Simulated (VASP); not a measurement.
# TePb (Fm-3m) in VASP: single point with PBE0

Aim: the single point of TePb with PBE0.

All numbers are computed with VASP 6.6.1; they aren't measurements. Logs are shortened: lines on timing, memory, paths and dates and some standing lists are left out, and cuts for length are marked.

**Measured values to compare with.**

From a printed reference work, monograph, for a bulk crystal of TePb at 4.2 K: band gap 0.19 eV (direct).

The results are compared with them further down.

## (1) The cell of the first run

It takes space group Fm-3m (No. 225, cubic). The conventional cell has a = 6.537 Å, b = 6.537 Å, c = 6.537 Å, α = 90.00°, β = 90.00°, γ = 90.00°. Within 4.3 Å of Te (site symmetry m-3m) lie 6 Pb at 3.27 Å. Pb (site symmetry m-3m) has 6 Te at 3.27 Å within 4.3 Å.

## (2) Single point, PBE0

Input file POSCAR:

```
TePb
1.0
    0.0000000000      3.2686743700      3.2686743700
    3.2686743700      0.0000000000      3.2686743700
    3.2686743700      3.2686743700      0.0000000000
Te Pb
1 1
Direct
    0.5000000000      0.5000000000      0.5000000000
    0.0000000000      0.0000000000      0.0000000000
```

Input file INCAR.step1:

```
SYSTEM = TePb
  PREC = Accurate
  ENCUT = 520
  EDIFF = 1E-5
  ISMEAR = -1
  SIGMA = 0.02
  LREAL = .FALSE.
  LASPH = .TRUE.
  NELM = 80
  ALGO = Normal
  ISIF = 2
  LWAVE = .TRUE.
  NBANDS = 17
  GGA = PE
```

Input file INCAR.step2:

```
SYSTEM = TePb
  PREC = Accurate
  ENCUT = 520
  EDIFF = 1E-6
  ISMEAR = -1
  SIGMA = 0.02
  LREAL = .FALSE.
  LASPH = .TRUE.
  NELM = 80
  ALGO = Normal
  ISIF = 2
  LWAVE = .FALSE.
  LCHARG = .TRUE.
  GGA = PE
  LHFCALC = .TRUE.
  AEXX = 0.25
  PRECFOCK = Normal
  LELF = .TRUE.
  LVHAR = .TRUE.
  NBANDS = 17
  ISTART = 1
```

Input file KPOINTS:

```
Automatic mesh
0
G
  6 6 6
  0 0 0
```

Potentials or basis: VASP PAW PBE potentials, release 64 (Te, Pb_d).

Started as:

```sh
cat potpaw_PBE.64/Te/POTCAR potpaw_PBE.64/Pb_d/POTCAR > POTCAR
cp INCAR.step1 INCAR
mpirun -np 1 vasp_std > vasp.out
cp INCAR.step2 INCAR
mpirun -np 1 vasp_std > vasp.out
```

OUTCAR:

```text
SYSTEM = TePb
   PREC = Accurate
   ENCUT = 520
   EDIFF = 1E-6
   ISMEAR = -1
   LREAL = .FALSE.
   LASPH = .TRUE.
   NELM = 80
   ISIF = 2
   GGA = PE
   LHFCALC = .TRUE.
   AEXX = 0.25
   PRECFOCK = Normal
   ISTART = 1

 ion  position               nearest neighbor table
   1  0.500  0.500  0.500-   2 3.27   2 3.27   2 3.27   2 3.27   2 3.27   2 3.27
   2  0.000  0.000  0.000-   1 3.27   1 3.27   1 3.27   1 3.27   1 3.27   1 3.27

  LATTYP: Found a face centered cubic cell.
 ALAT       =     6.5373487400

  Lattice vectors:

 A1 = (   0.0000000000,   3.2686743700,   3.2686743700)
 A2 = (   3.2686743700,   0.0000000000,   3.2686743700)
 A3 = (   3.2686743700,   3.2686743700,   0.0000000000)

Analysis of symmetry for initial positions (statically):
=====================================================================
 Subroutine PRICEL returns:
 Original cell was already a primitive cell.

 Routine SETGRP: Setting up the symmetry group for a
 face centered cubic supercell.

 Subroutine GETGRP returns: Found 48 space group operations
 (whereof 48 operations were pure point group operations)
 out of a pool of 48 trial point group operations.

The static configuration has the point symmetry O_h .

Analysis of symmetry for dynamics (positions and initial velocities):
=====================================================================
 Subroutine PRICEL returns:
 Original cell was already a primitive cell.

 Routine SETGRP: Setting up the symmetry group for a
 face centered cubic supercell.

 Subroutine GETGRP returns: Found 48 space group operations
 (whereof 48 operations were pure point group operations)
 out of a pool of 48 trial point group operations.

The dynamic configuration has the point symmetry O_h .

 Subroutine INISYM returns: Found 48 space group operations
 (whereof 48 operations are pure point group operations),
 and found     1 'primitive' translations

----------------------------------------------------------------------------------------

                                     Primitive cell

  volume of cell :      69.8466

  direct lattice vectors                    reciprocal lattice vectors
     0.000000000  3.268674370  3.268674370    -0.152967210  0.152967210  0.152967210
     3.268674370  0.000000000  3.268674370     0.152967210 -0.152967210  0.152967210
     3.268674370  3.268674370  0.000000000     0.152967210  0.152967210 -0.152967210

  length of vectors
     4.622603625  4.622603625  4.622603625     0.264946980  0.264946980  0.264946980

  position of ions in fractional coordinates (direct lattice)
     0.500000000  0.500000000  0.500000000
     0.000000000  0.000000000  0.000000000

  ion indices of the primitive-cell ions
   primitive index   ion index
                 1           1
                 2           2

----------------------------------------------------------------------------------------

 KPOINTS: Automatic mesh

Automatic generation of k-mesh.
 Grid dimensions read from file:
 generate k-points for:    6    6    6

 Generating k-lattice:

  Cartesian coordinates                     Fractional coordinates (reciprocal lattice)
    -0.025494535  0.025494535  0.025494535     0.166666667  0.000000000  0.000000000
     0.025494535 -0.025494535  0.025494535     0.000000000  0.166666667  0.000000000
     0.025494535  0.025494535 -0.025494535     0.000000000  0.000000000  0.166666667

  Length of vectors
     0.044157830  0.044157830  0.044157830

  Shift w.r.t. Gamma in fractional coordinates (k-lattice)
     0.000000000  0.000000000  0.000000000

 Subroutine IBZKPT returns following result:
 ===========================================

 Found     16 irreducible k-points:

 Following reciprocal coordinates:
            Coordinates               Weight
  0.000000  0.000000  0.000000      1.000000
  0.166667  0.000000  0.000000      8.000000
  0.333333  0.000000  0.000000      8.000000
  0.500000  0.000000  0.000000      4.000000
  0.166667  0.166667  0.000000      6.000000
  0.333333  0.166667  0.000000     24.000000
[... 8 lines left out ...]
 -0.333333  0.333333  0.166667     24.000000
 -0.333333  0.500000  0.166667     12.000000
   k-points           NKPTS =     16   k-points in BZ     NKDIM =    216   number of bands    NBANDS=     17
   number of dos      NEDOS =    301   number of ions     NIONS =      2
   total plane-waves  NPLWV =  46656
   dimension x,y,z NGX =    36 NGY =   36 NGZ =   36
   dimension x,y,z NGXF=    72 NGYF=   72 NGZF=   72
   ions per type =               1   1
   NGX,Y,Z   is equivalent  to a cutoff of  12.95, 12.95, 12.95 a.u.
   NGXF,Y,Z  is equivalent  to a cutoff of  25.89, 25.89, 25.89 a.u.
 SYSTEM =  TePb
   PREC   = accura    normal or accurate (medium, high low for compatibility)
   ISTART =      1    job   : 0-new  1-cont  2-samecut
   ICHARG =      0    charge: 1-file 2-atom 10-const
   ISPIN  =      1    spin polarized calculation?
   LNONCOLLINEAR =      F non collinear calculations
   LSORBIT =      F    spin-orbit coupling
   LASPH  =      T    aspherical Exc in radial PAW
   ENCUT  =  520.0 eV  38.22 Ry    6.18 a.u.   8.59  8.59  8.59*2*pi/ulx,y,z
   NELM   =     80;   NELMIN=  2; NELMDL=  0     # of ELM steps
   EDIFF  = 0.1E-05   stopping-criterion for ELM
   LREAL  =      F    real-space projection
   EDIFFG = 0.1E-04   stopping-criterion for IOM
   NSW    =      0    number of steps for IOM
   IBRION =     -1    ionic relax: 0-MD 1-quasi-New 2-CG
   NFREE  =      0    steps in history (QN), initial steepest desc. (CG)
   ISIF   =      2    stress and relaxation
   ISYM   =      3    0-nonsym 1-usesym 2-fastsym
   POTIM  = 0.5000    time-step for ionic-motion
   TEBEG  =    0.0;   TEEND  =   0.0 temperature during run
   PSTRESS=    0.0 pullay stress
   NELECT =      20.0000    total number of electrons
   NUPDOWN=      -1.0000    fix difference up-down
   EMIN   =  10.00;   EMAX   =-10.00  energy-range for DOS
   EFERMI =   0.00;   METHOD = LEGACY
   ISMEAR =    -1;   SIGMA  =   0.02  broadening in eV -4-tet -1-fermi 0-gaus
   EFERMI_NEDOS =   21; number of points for ismear=-14 and -15
   IALGO  =     38    algorithm
   IMIX   =      1    mixing-type and parameters
     AMIX     =   0.40;   BMIX     =  1.00
     AMIX_MAG =   1.60;   BMIX_MAG =  1.00
  volume/ion in A,a.u.               =      34.92       235.67
  Fermi-wavevector in a.u.,A,eV,Ry     =   1.079037  2.039085 15.841559  1.164322
  Thomas-Fermi vector in A             =   2.214992
   LORBIT       =      0    0 simple, 1 ext, 2 COOP (PROOUT), +10 PAW based schemes
   GGA     = PE    functional components
   LHFCALC =     T    Hartree Fock is set to
   PRECFOCK=normal    Normal, Fast or Accurate (Low or Medium for compatibility)
   ENCUT4O =  -1.0   cutoff for four orbital integrals eV
   NKREDX  =     1    reduce k-point grid by
   NKREDY  =     1    reduce k-point grid by
   NKREDZ  =     1    reduce k-point grid by
   AEXX    =    0.2500 exact exchange contribution
   HFSCREEN=    0.0000 screening length (either q_TF or 0.3 A-1)
   HFSCREENC=   0.0000 screening length for correlation (either q_TF or 0.3 A-1)
   ENCUTFOCK=  -1.0 apply spherical cutoff to Coloumb kernel
   IVDW    =     0    specifies the selected vdW correction
   LEPSILON=     F    determine dielectric tensor
   LRPA    =     F    only Hartree local field effects (RPA)
 non-spin polarized calculation
  energy-cutoff  :      520.00
  volume of cell :       69.85
 maximum number of plane-waves:      1895
 NGX is ok and might be reduce to    36

 number of electron      20.0000002 magnetization

 Free energy of the ion-electron system (eV)
  ---------------------------------------------------
  ext. energy  EPLUGINS =         0.00000000
  ---------------------------------------------------
  free energy    TOTEN  =        -9.96731812 eV

  energy without entropy =       -9.96731812  energy(sigma->0) =       -9.96731812

 E-fermi :   5.0067     XC(G=0):  -7.2520

 val. band max:        4.6049102947   @ k =   0.5000   0.0000   0.0000
 cond. band min:       6.3459055966   @ k =   0.5000   0.0000   0.0000
 fundamental gap:      1.7409953019
 Fermi energy:         5.0066678502

 k-point     1 :       0.0000    0.0000    0.0000
  band No.  band energies     occupation
      1     -14.0179      2.00000
      2     -14.0179      2.00000
      3     -14.0027      2.00000
      4     -14.0027      2.00000
      5     -14.0027      2.00000
      6      -8.4840      2.00000
[... 9 lines left out ...]
     16      11.7063      0.00000
     17      13.3188      0.00000

 k-point     2 :       0.1667    0.0000    0.0000
  band No.  band energies     occupation
      1     -14.0213      2.00000
      2     -14.0213      2.00000
      3     -14.0022      2.00000
      4     -13.9995      2.00000
      5     -13.9995      2.00000
      6      -8.2332      2.00000
[... 9 lines left out ...]
     16      12.2452      0.00000
     17      14.9143      0.00000

 k-point     3 :       0.3333    0.0000    0.0000
  band No.  band energies     occupation
      1     -14.0290      2.00000
      2     -14.0290      2.00000
      3     -14.0013      2.00000
      4     -13.9921      2.00000
      5     -13.9921      2.00000
      6      -7.5518      2.00000
[... 9 lines left out ...]
     16      13.6793      0.00000
     17      16.9876      0.00000

 k-point     4 :       0.5000    0.0000    0.0000
  band No.  band energies     occupation
      1     -14.0330      2.00000
      2     -14.0330      2.00000
      3     -14.0010      2.00000
      4     -13.9882      2.00000
      5     -13.9882      2.00000
      6      -6.9785      2.00000
[... 9 lines left out ...]
     16      15.3535      0.00000
     17      15.3535      0.00000

 k-point     5 :       0.1667    0.1667    0.0000
  band No.  band energies     occupation
      1     -14.0292      2.00000
      2     -14.0155      2.00000
      3     -14.0048      2.00000
      4     -13.9974      2.00000
      5     -13.9974      2.00000
      6      -8.1510      2.00000
[... 9 lines left out ...]
     16      13.1150      0.00000
     17      13.8642      0.00000

 k-point     6 :       0.3333    0.1667    0.0000
  band No.  band energies     occupation
      1     -14.0395      2.00000
      2     -14.0186      2.00000
      3     -14.0043      2.00000
      4     -13.9928      2.00000
      5     -13.9906      2.00000
      6      -7.6172      2.00000
[... 9 lines left out ...]
     16      14.5057      0.00000
     17      15.6845      0.00000

 k-point     7 :       0.5000    0.1667    0.0000
  band No.  band energies     occupation
      1     -14.0424      2.00000
      2     -14.0265      2.00000
      3     -14.0001      2.00000
      4     -13.9907      2.00000
      5     -13.9868      2.00000
      6      -6.9343      2.00000
[... 9 lines left out ...]
     16      15.5290      0.00000
     17      15.9951      0.00000

 k-point     8 :      -0.3333    0.1667    0.0000
  band No.  band energies     occupation
      1     -14.0350      2.00000
      2     -14.0306      2.00000
      3     -13.9986      2.00000
      4     -13.9910      2.00000
      5     -13.9904      2.00000
      6      -7.1245      2.00000
[... 9 lines left out ...]
     16      14.8184      0.00000
     17      16.3279      0.00000
[... 43 lines left out ...]
      1     -14.0629      2.00000
      2     -14.0141      2.00000
      3     -14.0072      2.00000
      4     -13.9848      2.00000
      5     -13.9831      2.00000
      6      -6.8067      2.00000
[... 9 lines left out ...]
     16      16.1876      0.00000
     17      16.9704      0.00000

 k-point    12 :      -0.3333    0.3333    0.0000
  band No.  band energies     occupation
      1     -14.0516      2.00000
      2     -14.0232      2.00000
      3     -13.9990      2.00000
      4     -13.9904      2.00000
      5     -13.9857      2.00000
      6      -6.6765      2.00000
[... 9 lines left out ...]
     16      14.4390      0.00000
     17      16.3652      0.00000

 k-point    13 :       0.5000    0.5000    0.0000
  band No.  band energies     occupation
      1     -14.0737      2.00000
      2     -14.0114      2.00000
      3     -14.0085      2.00000
      4     -13.9806      2.00000
      5     -13.9806      2.00000
      6      -6.7223      2.00000
[... 9 lines left out ...]
     16      16.7575      0.00000
     17      17.1183      0.00000

 k-point    14 :       0.5000    0.3333    0.1667
  band No.  band energies     occupation
      1     -14.0488      2.00000
      2     -14.0206      2.00000
      3     -14.0027      2.00000
      4     -13.9898      2.00000
      5     -13.9866      2.00000
      6      -7.0650      2.00000
[... 9 lines left out ...]
     16      15.1355      0.00000
     17      15.5705      0.00000

 k-point    15 :      -0.3333    0.3333    0.1667
  band No.  band energies     occupation
      1     -14.0511      2.00000
      2     -14.0239      2.00000
      3     -13.9968      2.00000
      4     -13.9946      2.00000
      5     -13.9835      2.00000
      6      -6.6758      2.00000
[... 9 lines left out ...]
     16      16.3873      0.00000
     17      16.5429      0.00000

 k-point    16 :      -0.3333    0.5000    0.1667
  band No.  band energies     occupation
      1     -14.0623      2.00000
      2     -14.0171      2.00000
      3     -14.0040      2.00000
      4     -13.9886      2.00000
      5     -13.9806      2.00000
      6      -6.6069      2.00000
[... 9 lines left out ...]
     16      16.7043      0.00000
     17      17.5802      0.00000

------------------------ aborting loop because EDIFF is reached ----------------------------------------

  FORCE on cell =-STRESS in cart. coord.  units (eV):
  Direction    XX          YY          ZZ          XY          YZ          ZX
  --------------------------------------------------------------------------------------
  -------------------------------------------------------------------------------------
  Total       -0.2448028     -0.2448028     -0.2448028      0.0000000      0.0000000     -0.0000000
  in kB       -5.6154174     -5.6154174     -5.6154174      0.0000000      0.0000000     -0.0000000
  external PRESSURE =      -5.6154174 kB  Pullay stress =       0.0000000 kB

 VOLUME and BASIS-vectors are now :
 -----------------------------------------------------------------------------
  energy-cutoff  :      520.00
  volume of cell :       69.85
      direct lattice vectors                 reciprocal lattice vectors
     0.000000000  3.268674370  3.268674370    -0.152967210  0.152967210  0.152967210
     3.268674370  0.000000000  3.268674370     0.152967210 -0.152967210  0.152967210
     3.268674370  3.268674370  0.000000000     0.152967210  0.152967210 -0.152967210

 POSITION                                       TOTAL-FORCE (eV/Angst)
 -----------------------------------------------------------------------------------
      3.26867      3.26867      3.26867        -0.000000      0.000000     -0.000000
      0.00000      0.00000      0.00000         0.000000     -0.000000      0.000000
 -----------------------------------------------------------------------------------
    total drift:                                0.000000     -0.000000      0.000000

  FREE ENERGIE OF THE ION-ELECTRON SYSTEM (eV)
  ---------------------------------------------------
  free  energy   TOTEN  =        -9.9673181195 eV

  energy  without entropy=       -9.9673181195  energy(sigma->0) =       -9.96731812
```

It took 2 h on 1 thread of Oxide Virtual Turin-like, shared host; peak memory 0.22 GiB.

What came out:

```yaml
Free_energy: -9.9673 eV
Pressure: -0.6 GPa
Band_gap_on_the_k_mesh: 1.74 eV
```

Levels at points of the mesh, in eV from the valence-band top:
```
           k point  band 7  band 8  band 9  band 10  band 11  band 12  band 13  band 14
(0.00, 0.00, 0.00)   -6.10   -1.50   -1.50    -1.50     5.39     5.39     5.39     7.10
(0.50, 0.00, 0.00)   -9.33   -1.01   -1.01     0.00     1.74     2.33     2.33     9.76
(0.50, 0.50, 0.00)   -7.91   -4.91   -3.06    -3.06     4.48     6.84     6.84     8.10
```

Caveat: the PAW data sets were made with another functional, which shifts forces and pressure a little; spin-orbit coupling is left out, which moves the levels of the heavy elements.

## (3) Against experiment

Step 2. Against the measured gap of TePb, 0.19 eV (direct; 4.2 K; a printed reference work, monograph), the calculated 1.74 eV is off by +1.55 eV. So large a miss can be the level of theory's own, or it may mean another phase, state or a wrong row. Spin-orbit coupling on Pb, Te is left out. The value is that of PBE0 on a finite k mesh, which can miss the band edges, without temperature or zero-point motion.
